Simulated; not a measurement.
```
O Li
1.0
     0.00000    2.18364    2.18364
     2.18364    0.00000    2.18364
     2.18364    2.18364    0.00000
O Li
1 2
Direct
  0.00000 0.00000 0.00000
  0.25000 0.25000 0.25000
  0.75000 0.75000 0.75000
```

PBE, hard PAW set made for 700 eV, wave cutoff 700 eV, 4×4×4 mesh, fixed fractional positions. The pressure is 19.1 GPa and the gap on the mesh 5.30 eV.

Task: The cell is scaled evenly to 1.128 times its volume. What pressure and gap follow, and what mean bulk modulus do the two pressures imply?

Result: 4.5 GPa, gap 5.08 eV; B = −ΔP/Δln V ≈ 121 GPa over this range.

The cell is a model at fixed atoms and needn't be the relaxed known crystal. The mesh is coarse, so these values aren't converged.
